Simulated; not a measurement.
Relaxing thallium (diamond)

Method: DFT, BLYP, plane waves (420 eV) with PAW, scalar-relativistic. (PAW data from PBE, frozen cores regenerated.)

k-point mesh 8×8×8, Fermi-Dirac smearing 0.1 eV, no spin polarisation. Cell and atoms relax.

Starting structure:

```
Tl
1.0
     0.00000    3.35755    3.35755
     3.35755    0.00000    3.35755
     3.35755    3.35755    0.00000
Tl
2
Direct
  0.12500 0.12500 0.12500
  0.87500 0.87500 0.87500
```

Question: The pressure at the start is 6.3 GPa. By how much does the volume change?

Answer: From 37.85 to 50.76 Å³ per atom, 34.1 %. The final cell has a = 7.405 Å.

Question: How much energy does the relaxation gain?

Answer: 186.7 meV per atom.

Path of the relaxation (the plane waves are chosen anew near the end, which can shift the energy a little):

```tsv
step	E − E(final) (meV/atom)	V (Å³/atom)	P (GPa)	max force (eV/Å)
0	186.69	37.850	6.27	0.000
1	43.17	43.660	2.23	0.000
2	7.98	47.684	0.73	0.000
3	2.38	49.945	0.12	0.000
4	2.26	50.416	0.01	0.000
5	0.11	50.416	0.08	0.000
6	0.05	50.762	0.02	0.000
7	0.00	50.762	0.02	0.000
```

The BLYP relaxation behind this (2 atoms in its input) took 7.8 s on 2 threads of Arm Neoverse V2. The host was shared, and the program was a development build.
